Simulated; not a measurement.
Level of theory: DFT PBE, scalar-relativistic, plane waves, PAW. All cells share a 420 eV cutoff and Γ-centred k meshes spaced at most about 0.3 Å⁻¹ (about 0.25 or finer for metals, 2π included). No spin polarisation.

Each guess is relaxed in cell and atoms at zero pressure, on a coarse mesh first where it starts far from rest and then on a converged one. The steps can't lower the symmetry of the start, but it can rise. Energies are static (0 K, no zero-point motion).

Two unrelaxed guesses for Al2P3:

A.

Space group P4/mbm (No. 127). a = 7.445 Å, b = 7.445 Å, c = 3.740 Å, α = 90.00°, β = 90.00°, γ = 90.00°
```tsv
atom	site	symmetry	x	y	z
Al	4g	m.2m	0.8800	0.3800	0.0000
P	2a	4/m..	0.5000	0.5000	0.0000
P	4h	m.2m	0.6800	0.1800	0.5000
```

B.

Space group P4/mmm (No. 123). a = 4.335 Å, b = 4.335 Å, c = 4.836 Å, α = 90.00°, β = 90.00°, γ = 90.00°
```csv
atom,site,symmetry,x,y,z
Al,2f,mmm.,0.5000,0.0000,0.0000
P,2e,mmm.,0.5000,0.0000,0.5000
P,1a,4/mmm,0.0000,0.0000,0.0000
```

Question: Do they relax into the same structure? If not, which is lower?

Answer: No. A ends lower, by 0.39 eV/atom. A: P4/mbm at 20.7 Å³/atom → P4/mbm at 15.4 Å³/atom; B: P4/mmm at 18.2 Å³/atom → P4/mmm at 20.7 Å³/atom. Counting P atoms around Al (those within 1.25 times the shortest such distance or 1.15 times the sum of covalent radii, 1.27 where that leaves under three), the end of A has Al 8 and the end of B has Al 4. End of A. Conventional cell: a = 7.162 Å, c = 3.002 Å. Al has 8 P at 2.54–2.72 Å and 3 Al at 3.00–3.09 Å; P on a site of symmetry 4/m is surrounded by 4 Al at 2.72 Å and 10 P at 3.00–3.13 Å; around P on a site of symmetry m2m lie 6 Al at 2.54–2.61 Å and 7 P at 2.94–3.13 Å. End of B. Conventional cell: a = 4.656 Å, c = 4.769 Å. Around Al lie 4 P at 2.33–2.38 Å; P on a site of symmetry mmm has 2 Al at 2.38 Å; P on a site of symmetry 4/mmm has 4 Al at 2.33 Å.

Cells without such a test can be saddle points. Shaken at random and relaxed again, the end of A falls into a cell with space group P1 (No. 1), 0.36 eV/atom lower, so it is a saddle point or a shallow minimum. Neither end is the lowest form computed: that has space group C2/m (No. 12) and lies 0.38 eV/atom below the better end. Even the lowest of the cells shown lies +0.17 eV/atom against the elements. In P4/mmm an odd number of electrons in the primitive cell allows no gap without spin; a larger cell or a magnetic state could open one. Some structure types and database cells were kept out of the candidates from the start, so a known form may be missing.
